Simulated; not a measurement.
Rocksalt alloy of MgO and CaO (8 of 32 Mg sites exchanged), 64 atoms

PAW, plane waves. PBEsol relaxation of volume and atoms (shape held) at the single k point (¼, ¼, ¼) without its symmetry partners; single points on the relaxed atoms at the Γ point alone, onto which points of the small cell's zone fold. Arrangement: quasirandom. No spin–orbit coupling unless named.

Relaxed structure:

```
O Ca Mg
1.0
     8.75976    0.00000    0.00000
     0.00000    8.75976    0.00000
     0.00000    0.00000    8.75976
O Ca Mg
32 8 24
Cartesian
  2.3184 8.6694 8.7465
  2.1823 0.1006 4.3881
  2.1877 4.4683 8.6451
  2.0805 4.3017 4.4889
  6.4903 8.7507 8.7260
  6.5734 0.0141 4.4031
  6.5715 4.3984 8.6459
  6.6586 4.3648 4.4925
  8.6572 2.2941 0.0022
  8.7123 2.1923 4.3868
  8.7106 6.4767 8.7548
  8.6524 6.5712 4.3808
  4.4927 2.1864 8.7553
  4.4367 2.0956 4.3795
  4.4334 6.5716 8.7493
  4.4878 6.6732 4.3698
  8.6521 0.0021 2.2916
  8.6515 0.0041 6.4744
  8.7480 4.3850 2.2048
  8.7325 4.3831 6.5709
  4.4985 0.0035 2.1843
  4.4971 0.0014 6.5634
  4.3911 4.3804 2.0705
  4.4120 4.3816 6.6575
  2.1873 2.1946 2.2905
  2.1908 2.2895 6.4867
  2.1933 6.5759 2.0846
  2.1935 6.4798 6.6461
  6.5764 2.0952 2.2087
  6.5753 2.1917 6.5580
  6.5729 6.6702 2.1672
  6.5717 6.5732 6.5755
  8.7159 8.7458 8.7587
  4.3954 4.3637 4.4083
  2.2158 2.2321 8.7434
  2.1696 6.5790 4.3895
  2.2125 0.0059 2.2029
  2.2115 0.0058 6.5537
  2.1764 4.3861 2.1665
  6.5809 4.3822 2.1726
  8.6773 0.0268 4.3862
  8.7212 4.4019 8.7016
  8.7291 4.3607 4.4303
  4.4504 8.7409 8.7449
  4.4727 0.0205 4.3865
  4.4267 4.4080 8.7160
  2.1516 2.1925 4.4012
  2.2302 6.5339 8.7317
  6.5603 2.1922 8.7206
  6.5890 2.1463 4.4115
  6.5566 6.5721 8.7224
  6.5849 6.6272 4.4122
  2.1606 4.3857 6.5840
  6.5629 0.0027 2.2144
  6.5615 0.0028 6.5500
  6.5881 4.3823 6.5811
  8.7003 2.1960 2.2527
  8.6992 2.2443 6.5194
  8.6945 6.5675 2.1892
  8.6957 6.5192 6.5672
  4.4557 2.1318 2.1884
  4.4529 2.1893 6.5690
  4.4498 6.6310 2.1258
  4.4481 6.5734 6.6178
```

(1) What are the mean bond lengths by pair (pairs within 1.2 times the sum of covalent radii, less contacts 15 % beyond the pair's median; cation–cation pairs of compounds aside; long ionic contacts are cut short by that bound)?

(2) What gap lies between the top filled and the lowest empty level in the single points?

Answers

(1) Ca–O 2.267 ± 0.050 Å (standard deviation, 48 bonds); Mg–O 2.166 ± 0.061 Å (standard deviation, 144 bonds).

(2) HSE06 5.87 eV (17 s on NVIDIA GB300); r²SCAN 4.96 eV (3.5 s on NVIDIA GB300).
